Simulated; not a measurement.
# YbZn (CsCl type): zero-pressure volume and bulk modulus with r²SCAN + D4

What volume and stiffness does r²SCAN + D4 give for YbZn (CsCl type)?

Method: DFT r²SCAN + D4, scalar-relativistic, plane waves, PAW.

### Step 1. Starting point

The structure is cubic, space group Pm-3m (No. 221). The conventional cell has a = 3.629 Å, b = 3.629 Å, c = 3.629 Å, α = 90.00°, β = 90.00°, γ = 90.00°. Yb (site symmetry m-3m) has 8 Zn at 3.14 Å as nearest neighbours. Around Zn (site symmetry m-3m) lie 8 Yb at 3.14 Å.

Coordinates:

```
CELL_PARAMETERS angstrom
3.62900 0.00000 0.00000
0.00000 3.62900 0.00000
0.00000 0.00000 3.62900
ATOMIC_POSITIONS crystal
Yb 0.00000 0.00000 0.00000
Zn 0.50000 0.50000 0.50000
```

At PBE, an earlier run found -1.42 GPa for this cell of 23.896 Å³/atom (8×8×8 mesh), a metal on this mesh.

### Step 2. At the given cell

Input file input.yaml:

```yaml
crystal:
  lattice:
    - [3.6289993118, 0.0, 0.0]
    - [0.0, 3.6289993118, 0.0]
    - [0.0, 0.0, 3.6289993118]
  atoms:
    - { symbol: Yb, position: [0.0, 0.0, 0.0] }
    - { symbol: Zn, position: [0.5, 0.5, 0.5] }
basis:
  ecutwfc: 500
  ecutrho_ratio: 4
kpoints:
  mp_grid: { grid: [8, 8, 8] }
hamiltonian:
  xc: r2scan
  dispersion: d4
scf:
  occupations: { method: gaussian, width: 0.05 }
output:
  forces: true
  stress: true
  eigenvalues: true
```

Command:

```bash
$ dft run input.yaml --threads 4 --pin off --max-ram 6144MiB --backend cpu --events-out ev --progress --plain --runs-dir out
```

Standard output, cut to the lines that bear on the results:

```text
Warning: RAYON_NUM_THREADS=4 ignored (pool sized by the plan → 4); use --threads N
[...]
Pseudopotentials: kind: paw
Pseudopotential: Yb, paw, valence charge 24, recommended cutoff 500 eV (meta_gga), Yb.paw
Pseudopotential: Zn, paw, valence charge 12, recommended cutoff 500 eV (meta_gga), Zn.paw
Functional definition: r2SCAN
[...]
Crystal: 2 atoms, lattice volume = 47.793 Å³
Basis set: ecut = 500 eV, 1213 PW (Γ), exchange–correlation on 108×108×108 points (64 copies of the dense FFT grid, shifted against one another)
Bands: 22, of which v1, the nominal top of the filled ones, is band 18 counted from 1 (17 counted from 0)
Symmetry: 48 space group operations
Space group: Pm-3m (ITA 221), of the structure as read, at distance tolerance 3.6e-5 Å
k-points: 35 of 512
[...]
SCF iter   1: F=—  HF=-17132.452004 eV  |F-HF|=—  |Δ(HF+E_count)|=         —  Δρ=3.87e-2  dr2=6.13e-1  dr2_τ=4.05e-3  ethr=1.77e-3  ⟨swp⟩=5.8  Hψ=3823  notcnv=0
[...]
SCF iter  12: F=-17132.362570 eV  HF=-17132.362570 eV  |F-HF|=3.64e-12  |Δ(HF+E_count)|=   1.10e-6  Δρ=7.83e-6  dr2=2.61e-8  dr2_τ=1.30e-9  ethr=2.78e-10  ⟨swp⟩=5.9  Hψ=4574  notcnv=0
[...]
SCF converged after 12 iterations
Free energy (F): -17132.362570 eV
[...]
E sigma→0 (E₀):  -17132.361256 eV
Entropy (-TS):   -0.002627 eV (-1.314 meV/atom)
Fermi energy:    11.210766 eV
[...]
--- Forces (eV/Å), atoms counted from 1 ---
  atom   1  Yb     0.00000000    -0.00000000    -0.00000000
  atom   2  Zn     0.00000000    -0.00000000    -0.00000000
[...]
--- Stress (GPa, compression-positive) ---
       -3.554628      -0.000000       0.000000
        0.000000      -3.554628       0.000000
        0.000000       0.000000      -3.554628
  P = ⅓ Tr σ = -3.5546 GPa (-35.546 kbar)
--- Band table (eV; the first three rows and the last of 35) ---
  k-point 0: bands = ["-41.8838", "-13.5095", "-13.5095", "-13.5095", "3.8113", "3.8796", "3.8796", "4.0658", "4.0658", "4.0658", "10.8017", "10.8017", "10.8017", "10.8348", "10.8437", "10.8437", "10.8437", "12.5037", "12.5037", "16.1764", "16.1764", "16.1764"]
[...]
```

Run time: 4.4 s. Hardware: 4 threads of Arm Neoverse N1, shared host; peak memory 0.45 GiB.

Read off: volume 23.896 Å³/atom, pressure -3.55 GPa, metallic.

### Step 3. Stepping to 23.330 Å³/atom

Edit input.yaml of step 2 so:

```diff
@@ -2,5 +2,5 @@
   lattice:
-    - [3.6289993118, 0.0, 0.0]
-    - [0.0, 3.6289993118, 0.0]
-    - [0.0, 0.0, 3.6289993118]
+    - [3.6001037493, 0.0, 0.0]
+    - [0.0, 3.6001037493, 0.0]
+    - [0.0, 0.0, 3.6001037493]
   atoms:
```

Command:

```bash
$ dft run input.yaml --threads 4 --pin off --max-ram 6144MiB --backend cpu --events-out ev --progress --plain --runs-dir out
```

Standard output, cut to the lines that bear on the results:

```text
Warning: RAYON_NUM_THREADS=4 ignored (pool sized by the plan → 4); use --threads N
[...]
Pseudopotentials: kind: paw
Pseudopotential: Yb, paw, valence charge 24, recommended cutoff 500 eV (meta_gga), Yb.paw
Pseudopotential: Zn, paw, valence charge 12, recommended cutoff 500 eV (meta_gga), Zn.paw
Functional definition: r2SCAN
[...]
Crystal: 2 atoms, lattice volume = 46.660 Å³
Basis set: ecut = 500 eV, 1213 PW (Γ), exchange–correlation on 108×108×108 points (64 copies of the dense FFT grid, shifted against one another)
Bands: 22, of which v1, the nominal top of the filled ones, is band 18 counted from 1 (17 counted from 0)
Symmetry: 48 space group operations
Space group: Pm-3m (ITA 221), of the structure as read, at distance tolerance 3.6e-5 Å
k-points: 35 of 512
[...]
SCF iter   1: F=—  HF=-17132.470921 eV  |F-HF|=—  |Δ(HF+E_count)|=         —  Δρ=3.93e-2  dr2=6.14e-1  dr2_τ=4.67e-3  ethr=1.77e-3  ⟨swp⟩=5.7  Hψ=3846  notcnv=0
[...]
SCF iter  13: F=-17132.384649 eV  HF=-17132.384649 eV  |F-HF|=2.22e-8  |Δ(HF+E_count)|=   1.37e-7  Δρ=8.82e-6  dr2=3.48e-8  dr2_τ=2.66e-9  ethr=2.78e-10  ⟨swp⟩=5.5  Hψ=4060  notcnv=0
[...]
SCF converged after 13 iterations
Free energy (F): -17132.384649 eV
[...]
E sigma→0 (E₀):  -17132.383352 eV
Entropy (-TS):   -0.002593 eV (-1.296 meV/atom)
Fermi energy:    11.548224 eV
[...]
--- Forces (eV/Å), atoms counted from 1 ---
  atom   1  Yb    -0.00000000    -0.00000000     0.00000000
  atom   2  Zn    -0.00000000    -0.00000000     0.00000000
[...]
--- Stress (GPa, compression-positive) ---
       -2.668694       0.000000       0.000000
        0.000000      -2.668694       0.000000
        0.000000       0.000000      -2.668694
  P = ⅓ Tr σ = -2.6687 GPa (-26.687 kbar)
--- Band table (eV; the first three rows and the last of 35) ---
  k-point 0: bands = ["-41.5370", "-13.1544", "-13.1544", "-13.1544", "4.0453", "4.1753", "4.1753", "4.3739", "4.3739", "4.3739", "11.1253", "11.1253", "11.1253", "11.1595", "11.1690", "11.1690", "11.1690", "12.8107", "12.8107", "16.6093", "16.6093", "16.6093"]
[...]
```

Wall time 4.3 s (4 threads of Arm Neoverse N1, shared host); peak memory 0.44 GiB.

Result: volume 23.330 Å³/atom, pressure -2.67 GPa, metallic.

### Step 4. Stepping to 21.978 Å³/atom

Edit input.yaml of step 3 so:

```diff
@@ -2,5 +2,5 @@
   lattice:
-    - [3.6001037493, 0.0, 0.0]
-    - [0.0, 3.6001037493, 0.0]
-    - [0.0, 0.0, 3.6001037493]
+    - [3.5291759031, 0.0, 0.0]
+    - [0.0, 3.5291759031, 0.0]
+    - [0.0, 0.0, 3.5291759031]
   atoms:
```

Command:

```bash
$ dft run input.yaml --threads 4 --pin off --max-ram 6144MiB --backend cpu --events-out ev --progress --plain --runs-dir out
```

Standard output, cut to the lines that bear on the results:

```text
Warning: RAYON_NUM_THREADS=4 ignored (pool sized by the plan → 4); use --threads N
[...]
Pseudopotentials: kind: paw
Pseudopotential: Yb, paw, valence charge 24, recommended cutoff 500 eV (meta_gga), Yb.paw
Pseudopotential: Zn, paw, valence charge 12, recommended cutoff 500 eV (meta_gga), Zn.paw
Functional definition: r2SCAN
[...]
Crystal: 2 atoms, lattice volume = 43.956 Å³
Basis set: ecut = 500 eV, 1141 PW (Γ), exchange–correlation on 108×108×108 points (64 copies of the dense FFT grid, shifted against one another)
Bands: 22, of which v1, the nominal top of the filled ones, is band 18 counted from 1 (17 counted from 0)
Symmetry: 48 space group operations
Space group: Pm-3m (ITA 221), of the structure as read, at distance tolerance 3.5e-5 Å
k-points: 35 of 512
[...]
SCF iter   1: F=—  HF=-17132.483882 eV  |F-HF|=—  |Δ(HF+E_count)|=         —  Δρ=4.04e-2  dr2=6.02e-1  dr2_τ=6.77e-3  ethr=1.77e-3  ⟨swp⟩=5.4  Hψ=3919  notcnv=0
[...]
SCF iter  12: F=-17132.408269 eV  HF=-17132.408269 eV  |F-HF|=6.08e-8  |Δ(HF+E_count)|=   1.04e-8  Δρ=1.23e-5  dr2=4.51e-8  dr2_τ=2.39e-10  ethr=2.78e-10  ⟨swp⟩=4.8  Hψ=3827  notcnv=0
[...]
SCF converged after 12 iterations
Free energy (F): -17132.408269 eV
[...]
E sigma→0 (E₀):  -17132.406980 eV
Entropy (-TS):   -0.002578 eV (-1.289 meV/atom)
Fermi energy:    12.422030 eV
[...]
--- Forces (eV/Å), atoms counted from 1 ---
  atom   1  Yb    -0.00000000     0.00000000     0.00000000
  atom   2  Zn     0.00000000    -0.00000000    -0.00000000
[...]
--- Stress (GPa, compression-positive) ---
        0.016253       0.000000       0.000000
        0.000000       0.016253       0.000000
        0.000000       0.000000       0.016253
  P = ⅓ Tr σ = 0.0163 GPa (0.163 kbar)
--- Band table (eV; the first three rows and the last of 35) ---
  k-point 0: bands = ["-40.6419", "-12.2379", "-12.2379", "-12.2379", "4.6579", "4.9345", "4.9345", "5.1674", "5.1674", "5.1674", "11.9628", "11.9628", "11.9628", "12.0002", "12.0105", "12.0105", "12.0105", "13.6046", "13.6046", "17.7341", "17.7341", "17.7341"]
[...]
```

Run time: 3.9 s. Hardware: 4 threads of Arm Neoverse N1, shared host; peak memory 0.45 GiB.

Result: volume 21.978 Å³/atom, pressure 0.02 GPa, metallic.

### Step 5. Volume × 0.98 of the new zero

Edit input.yaml of step 4 so:

```diff
@@ -2,5 +2,5 @@
   lattice:
-    - [3.5291759031, 0.0, 0.0]
-    - [0.0, 3.5291759031, 0.0]
-    - [0.0, 0.0, 3.5291759031]
+    - [3.5054894451, 0.0, 0.0]
+    - [0.0, 3.5054894451, 0.0]
+    - [0.0, 0.0, 3.5054894451]
   atoms:
```

Command:

```bash
$ dft run input.yaml --threads 4 --pin off --max-ram 6144MiB --backend cpu --events-out ev --progress --plain --runs-dir out
```

Standard output, cut to the lines that bear on the results:

```text
Warning: RAYON_NUM_THREADS=4 ignored (pool sized by the plan → 4); use --threads N
[...]
Pseudopotentials: kind: paw
Pseudopotential: Yb, paw, valence charge 24, recommended cutoff 500 eV (meta_gga), Yb.paw
Pseudopotential: Zn, paw, valence charge 12, recommended cutoff 500 eV (meta_gga), Zn.paw
Functional definition: r2SCAN
[...]
Crystal: 2 atoms, lattice volume = 43.077 Å³
Basis set: ecut = 500 eV, 1045 PW (Γ), exchange–correlation on 108×108×108 points (64 copies of the dense FFT grid, shifted against one another)
Bands: 22, of which v1, the nominal top of the filled ones, is band 18 counted from 1 (17 counted from 0)
Symmetry: 48 space group operations
Space group: Pm-3m (ITA 221), of the structure as read, at distance tolerance 3.5e-5 Å
k-points: 35 of 512
[...]
SCF iter   1: F=—  HF=-17132.476604 eV  |F-HF|=—  |Δ(HF+E_count)|=         —  Δρ=4.08e-2  dr2=5.98e-1  dr2_τ=7.67e-3  ethr=1.77e-3  ⟨swp⟩=5.7  Hψ=3858  notcnv=0
[...]
SCF iter  13: F=-17132.405276 eV  HF=-17132.405276 eV  |F-HF|=6.77e-10  |Δ(HF+E_count)|=   1.78e-8  Δρ=1.49e-6  dr2=8.54e-10  dr2_τ=1.15e-11  ethr=1.15e-10  ⟨swp⟩=5.1  Hψ=3095  notcnv=0
[...]
SCF converged after 13 iterations
Free energy (F): -17132.405276 eV
[...]
E sigma→0 (E₀):  -17132.403982 eV
Entropy (-TS):   -0.002587 eV (-1.294 meV/atom)
Fermi energy:    12.729166 eV
[...]
--- Forces (eV/Å), atoms counted from 1 ---
  atom   1  Yb    -0.00000000     0.00000000     0.00000000
  atom   2  Zn     0.00000000    -0.00000000     0.00000000
[...]
--- Stress (GPa, compression-positive) ---
        1.096390       0.000000       0.000000
        0.000000       1.096390       0.000000
        0.000000       0.000000       1.096390
  P = ⅓ Tr σ = 1.0964 GPa (10.964 kbar)
--- Band table (eV; the first three rows and the last of 35) ---
  k-point 0: bands = ["-40.3285", "-11.9169", "-11.9169", "-11.9169", "4.8756", "5.1996", "5.1996", "5.4453", "5.4453", "5.4453", "12.2571", "12.2571", "12.2571", "12.2957", "12.3060", "12.3060", "12.3060", "13.8834", "13.8834", "18.1306", "18.1306", "18.1306"]
[...]
```

Run time: 4.1 s. Hardware: 4 threads of Arm Neoverse N1, shared host; peak memory 0.45 GiB.

This gives: volume 21.539 Å³/atom, pressure 1.10 GPa, metallic.

### Step 6. Volume × 1.02 of the new zero

Edit input.yaml of step 5 so:

```diff
@@ -2,5 +2,5 @@
   lattice:
-    - [3.5054894451, 0.0, 0.0]
-    - [0.0, 3.5054894451, 0.0]
-    - [0.0, 0.0, 3.5054894451]
+    - [3.5525486101, 0.0, 0.0]
+    - [0.0, 3.5525486101, 0.0]
+    - [0.0, 0.0, 3.5525486101]
   atoms:
```

Command:

```bash
$ dft run input.yaml --threads 4 --pin off --max-ram 6144MiB --backend cpu --events-out ev --progress --plain --runs-dir out
```

Standard output, cut to the lines that bear on the results:

```text
Warning: RAYON_NUM_THREADS=4 ignored (pool sized by the plan → 4); use --threads N
[...]
Pseudopotentials: kind: paw
Pseudopotential: Yb, paw, valence charge 24, recommended cutoff 500 eV (meta_gga), Yb.paw
Pseudopotential: Zn, paw, valence charge 12, recommended cutoff 500 eV (meta_gga), Zn.paw
Functional definition: r2SCAN
[...]
Crystal: 2 atoms, lattice volume = 44.835 Å³
Basis set: ecut = 500 eV, 1141 PW (Γ), exchange–correlation on 108×108×108 points (64 copies of the dense FFT grid, shifted against one another)
Bands: 22, of which v1, the nominal top of the filled ones, is band 18 counted from 1 (17 counted from 0)
Symmetry: 48 space group operations
Space group: Pm-3m (ITA 221), of the structure as read, at distance tolerance 3.6e-5 Å
k-points: 35 of 512
[...]
SCF iter   1: F=—  HF=-17132.485454 eV  |F-HF|=—  |Δ(HF+E_count)|=         —  Δρ=4.01e-2  dr2=6.07e-1  dr2_τ=5.99e-3  ethr=1.77e-3  ⟨swp⟩=5.5  Hψ=3894  notcnv=0
[...]
SCF iter  14: F=-17132.405642 eV  HF=-17132.405642 eV  |F-HF|=1.02e-7  |Δ(HF+E_count)|=   4.63e-8  Δρ=1.13e-5  dr2=4.26e-8  dr2_τ=5.66e-10  ethr=4.04e-11  ⟨swp⟩=5.7  Hψ=3429  notcnv=0
[...]
SCF converged after 14 iterations
Free energy (F): -17132.405642 eV
[...]
E sigma→0 (E₀):  -17132.404355 eV
Entropy (-TS):   -0.002575 eV (-1.287 meV/atom)
Fermi energy:    12.126721 eV
[...]
--- Forces (eV/Å), atoms counted from 1 ---
  atom   1  Yb    -0.00000000     0.00000000     0.00000000
  atom   2  Zn     0.00000000     0.00000000     0.00000000
[...]
--- Stress (GPa, compression-positive) ---
       -0.956035      -0.000000       0.000000
       -0.000000      -0.956035       0.000000
        0.000000       0.000000      -0.956035
  P = ⅓ Tr σ = -0.9560 GPa (-9.560 kbar)
--- Band table (eV; the first three rows and the last of 35) ---
  k-point 0: bands = ["-40.9438", "-12.5471", "-12.5471", "-12.5471", "4.4497", "4.6785", "4.6785", "4.8995", "4.8995", "4.8995", "11.6800", "11.6800", "11.6800", "11.7163", "11.7263", "11.7263", "11.7263", "13.3364", "13.3364", "17.3533", "17.3533", "17.3533"]
[...]
```

Wall time 4.5 s (4 threads of Arm Neoverse N1, shared host); peak memory 0.44 GiB.

Result: volume 22.418 Å³/atom, pressure -0.96 GPa, no gap.

### Step 7. Volume × 0.96 of the new zero

Edit input.yaml of step 6 so:

```diff
@@ -2,5 +2,5 @@
   lattice:
-    - [3.5525486101, 0.0, 0.0]
-    - [0.0, 3.5525486101, 0.0]
-    - [0.0, 0.0, 3.5525486101]
+    - [3.4814784899, 0.0, 0.0]
+    - [0.0, 3.4814784899, 0.0]
+    - [0.0, 0.0, 3.4814784899]
   atoms:
```

Command:

```bash
$ dft run input.yaml --threads 4 --pin off --max-ram 6144MiB --backend cpu --events-out ev --progress --plain --runs-dir out
```

Standard output, cut to the lines that bear on the results:

```text
Warning: RAYON_NUM_THREADS=4 ignored (pool sized by the plan → 4); use --threads N
[...]
Pseudopotentials: kind: paw
Pseudopotential: Yb, paw, valence charge 24, recommended cutoff 500 eV (meta_gga), Yb.paw
Pseudopotential: Zn, paw, valence charge 12, recommended cutoff 500 eV (meta_gga), Zn.paw
Functional definition: r2SCAN
[...]
Crystal: 2 atoms, lattice volume = 42.198 Å³
Basis set: ecut = 500 eV, 1045 PW (Γ), exchange–correlation on 108×108×108 points (64 copies of the dense FFT grid, shifted against one another)
Bands: 22, of which v1, the nominal top of the filled ones, is band 18 counted from 1 (17 counted from 0)
Symmetry: 48 space group operations
Space group: Pm-3m (ITA 221), of the structure as read, at distance tolerance 3.5e-5 Å
k-points: 35 of 512
[...]
SCF iter   1: F=—  HF=-17132.462508 eV  |F-HF|=—  |Δ(HF+E_count)|=         —  Δρ=4.11e-2  dr2=5.91e-1  dr2_τ=8.68e-3  ethr=1.77e-3  ⟨swp⟩=5.8  Hψ=3774  notcnv=0
[...]
SCF iter  12: F=-17132.396011 eV  HF=-17132.396011 eV  |F-HF|=2.28e-8  |Δ(HF+E_count)|=   7.44e-9  Δρ=5.10e-6  dr2=7.89e-9  dr2_τ=2.28e-10  ethr=2.78e-10  ⟨swp⟩=5.0  Hψ=4005  notcnv=0
[...]
SCF converged after 12 iterations
Free energy (F): -17132.396011 eV
[...]
E sigma→0 (E₀):  -17132.394711 eV
Entropy (-TS):   -0.002600 eV (-1.300 meV/atom)
Fermi energy:    13.048718 eV
[...]
--- Forces (eV/Å), atoms counted from 1 ---
  atom   1  Yb    -0.00000000    -0.00000000     0.00000000
  atom   2  Zn     0.00000000    -0.00000000     0.00000000
[...]
--- Stress (GPa, compression-positive) ---
        2.299714       0.000000       0.000000
       -0.000000       2.299714       0.000000
        0.000000       0.000000       2.299714
  P = ⅓ Tr σ = 2.2997 GPa (22.997 kbar)
--- Band table (eV; the first three rows and the last of 35) ---
  k-point 0: bands = ["-40.0031", "-11.5835", "-11.5835", "-11.5835", "5.1033", "5.4743", "5.4743", "5.7336", "5.7336", "5.7336", "12.5630", "12.5630", "12.5630", "12.6028", "12.6131", "12.6131", "12.6131", "14.1732", "14.1732", "18.5438", "18.5438", "18.5438"]
[...]
```

It took 3.8 s on 4 threads of Arm Neoverse N1, shared host; peak memory 0.45 GiB.

In short: volume 21.099 Å³/atom, pressure 2.30 GPa, no gap.

### Step 8. Volume × 1.04 of the new zero

Edit input.yaml of step 7 so:

```diff
@@ -2,5 +2,5 @@
   lattice:
-    - [3.4814784899, 0.0, 0.0]
-    - [0.0, 3.4814784899, 0.0]
-    - [0.0, 0.0, 3.4814784899]
+    - [3.575617754, 0.0, 0.0]
+    - [0.0, 3.575617754, 0.0]
+    - [0.0, 0.0, 3.575617754]
   atoms:
```

Command:

```bash
$ dft run input.yaml --threads 4 --pin off --max-ram 6144MiB --backend cpu --events-out ev --progress --plain --runs-dir out
```

Standard output, cut to the lines that bear on the results:

```text
Warning: RAYON_NUM_THREADS=4 ignored (pool sized by the plan → 4); use --threads N
[...]
Pseudopotentials: kind: paw
Pseudopotential: Yb, paw, valence charge 24, recommended cutoff 500 eV (meta_gga), Yb.paw
Pseudopotential: Zn, paw, valence charge 12, recommended cutoff 500 eV (meta_gga), Zn.paw
Functional definition: r2SCAN
[...]
Crystal: 2 atoms, lattice volume = 45.714 Å³
Basis set: ecut = 500 eV, 1189 PW (Γ), exchange–correlation on 108×108×108 points (64 copies of the dense FFT grid, shifted against one another)
Bands: 22, of which v1, the nominal top of the filled ones, is band 18 counted from 1 (17 counted from 0)
Symmetry: 48 space group operations
Space group: Pm-3m (ITA 221), of the structure as read, at distance tolerance 3.6e-5 Å
k-points: 35 of 512
[...]
SCF iter   1: F=—  HF=-17132.480843 eV  |F-HF|=—  |Δ(HF+E_count)|=         —  Δρ=3.97e-2  dr2=6.11e-1  dr2_τ=5.31e-3  ethr=1.77e-3  ⟨swp⟩=5.6  Hψ=3916  notcnv=0
[...]
SCF iter  14: F=-17132.397957 eV  HF=-17132.397957 eV  |F-HF|=2.47e-9  |Δ(HF+E_count)|=   3.77e-8  Δρ=4.24e-6  dr2=5.41e-9  dr2_τ=2.21e-10  ethr=7.32e-11  ⟨swp⟩=6.0  Hψ=3446  notcnv=0
[...]
SCF converged after 14 iterations
Free energy (F): -17132.397957 eV
[...]
E sigma→0 (E₀):  -17132.396668 eV
Entropy (-TS):   -0.002579 eV (-1.289 meV/atom)
Fermi energy:    11.842385 eV
[...]
--- Forces (eV/Å), atoms counted from 1 ---
  atom   1  Yb    -0.00000000     0.00000000     0.00000000
  atom   2  Zn     0.00000000     0.00000000    -0.00000000
[...]
--- Stress (GPa, compression-positive) ---
       -1.828565      -0.000000       0.000000
        0.000000      -1.828565       0.000000
        0.000000       0.000000      -1.828565
  P = ⅓ Tr σ = -1.8286 GPa (-18.286 kbar)
--- Band table (eV; the first three rows and the last of 35) ---
  k-point 0: bands = ["-41.2350", "-12.8453", "-12.8453", "-12.8453", "4.2504", "4.4317", "4.4317", "4.6415", "4.6415", "4.6415", "11.4074", "11.4074", "11.4074", "11.4427", "11.4525", "11.4525", "11.4525", "13.0781", "13.0781", "16.9874", "16.9874", "16.9874"]
[...]
```

It took 4.7 s on 4 threads of Arm Neoverse N1, shared host; peak memory 0.45 GiB.

In short: volume 22.857 Å³/atom, pressure -1.83 GPa, no gap.

### Step 9. Energy and pressure against volume

Energies have the smearing extrapolated to zero and count from the lowest point.

```tsv
volume (Å³/atom)	energy (meV/atom)	pressure (GPa)
21.099	6.13	2.30
21.539	1.50	1.10
21.978	0.00	0.02
22.418	1.31	-0.96
22.857	5.16	-1.83
```

volume (Å³/atom), energy (meV/atom) and a bar:
```
    21.10        6.1 ##############################
    21.54        1.5 #######
    21.98        0.0 
    22.42        1.3 ######
    22.86        5.2 #########################
```

### Step 10. Outcome

| quantity | value |
| --- | --- |
| V0 | 21.985 Å³/atom |
| B0 | 51 GPa |
| gap on the mesh | none (metal) |
| dispersion energy | -88 meV/atom |
| time in all | 30 s |

What this shows: r²SCAN + D4 puts the minimum at 21.98 Å³/atom, -8.0 % from the cell given, which stood at -1.4 GPa under PBE, with a bulk modulus of 51 GPa. Spin polarisation wasn't allowed in this run. No U acts on the 4f shell, so its levels can lie too near the Fermi level. Spin–orbit coupling is left out, though the cell holds Yb; it splits the 4f levels.
